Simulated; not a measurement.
Relaxed free-standing sheet of OsO$_{2}$ (a trial structure of the 1H type):

```
CELL_PARAMETERS angstrom
2.74132 0.00000 0.00000
-1.37066 2.37405 0.00000
0.00000 0.00000 32.00000
ATOMIC_POSITIONS crystal
Os 0.00000 0.00000 0.50000
O 0.33333 0.66667 0.54295
O 0.33333 0.66667 0.45705
```

Computed with an electronic-structure code, DFT PBE+D3(BJ), scalar-relativistic, plane waves, PAW. Settings: cutoff 420 eV, Γ-centred mesh 18×18×1 on the computed 3-atom cell, Gaussian smearing of 0.10 eV; no spin polarisation. The sheet is isolated along c (Coulomb cut-off).

* Band gap on the sampled k points: none (metal)
* Work function: 6.43 eV
* Bader charges (e): Os1 1.54, O2 -0.77, O3 -0.77

Spin-orbit coupling is left out, which matters for the bands of heavy elements. Spin polarisation was left out, and a magnetic state may lie lower.

Run time: the PBE+D3(BJ) single point behind this (3 atoms in its input) took 30 s on 2 threads (processor not recorded). The program was a development build.
